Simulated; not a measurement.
The calculation used DFT PBE, scalar-relativistic, plane waves, PAW. All cells share a 420 eV cutoff and Γ-centred k meshes spaced at most about 0.3 Å⁻¹ (about 0.25 or finer for metals, 2π included). No spin polarisation.

Each guess is relaxed in cell and atoms at zero pressure, on a coarse mesh first where it starts far from rest and then on a converged one. The steps can't lower the symmetry of the start, but it can rise. Energies are static (0 K, no zero-point motion).

Two unrelaxed guesses for LuBe₃:

A.

```
Lu Be
1.0
     0.00000    3.04211    3.04211
     3.04211    0.00000    3.04211
     3.04211    3.04211    0.00000
Lu Be
1 3
Cartesian
  0.0000 0.0000 0.0000
  3.0421 3.0421 3.0421
  1.5211 1.5211 1.5211
  4.5632 4.5632 4.5632
```

B.

```
Lu Be
1.0
     5.11059    0.00000    0.00000
    -2.55529    4.42590    0.00000
     0.00000    0.00000    4.04856
Lu Be
2 6
Direct
  0.33333 0.66667 0.75000
  0.66667 0.33333 0.25000
  0.15655 0.31310 0.25000
  0.68690 0.84345 0.25000
  0.15655 0.84345 0.25000
  0.84345 0.68690 0.75000
  0.31310 0.15655 0.75000
  0.84345 0.15655 0.75000
```

Question: Which guess leads to the lower structure, and by how much?

Answer: B ends lower, by 122 meV/atom. A: Fm-3m at 14.1 Å³/atom → Fm-3m (BiF3 (D0_3) type) at 12.7 Å³/atom; B: P6_3/mmc at 11.4 Å³/atom → P6_3/mmc (Ni3Sn (D0_19) type) at 13.7 Å³/atom. Counting all near atoms (those within 1.25 times the shortest distance at each site; a plus sign parts nearer from farther groups), the end of A has Lu 8+6, Be 8+6 and the end of B has Lu 12, Be 6. End of A. Conventional cell: a = 5.876 Å. Lu has 8 Be at 2.54 Å and 6 Be at 2.94 Å; Be on a site of symmetry m-3m has 8 Be at 2.54 Å and 6 Lu at 2.94 Å; Be on a site of symmetry -43m is surrounded by 4 Be at 2.54 Å, 4 Lu at 2.54 Å and 6 Be at 2.94 Å. End of B. Conventional cell: a = 5.904 Å, c = 3.623 Å. Lu is surrounded by 12 Be at 2.82–2.99 Å, 2 Lu at 3.62 Å and 6 Lu at 3.86 Å; around Be lie 6 Be at 2.15–2.20 Å and 4 Lu at 2.82–2.99 Å.

Ends held by symmetry can be saddle points.
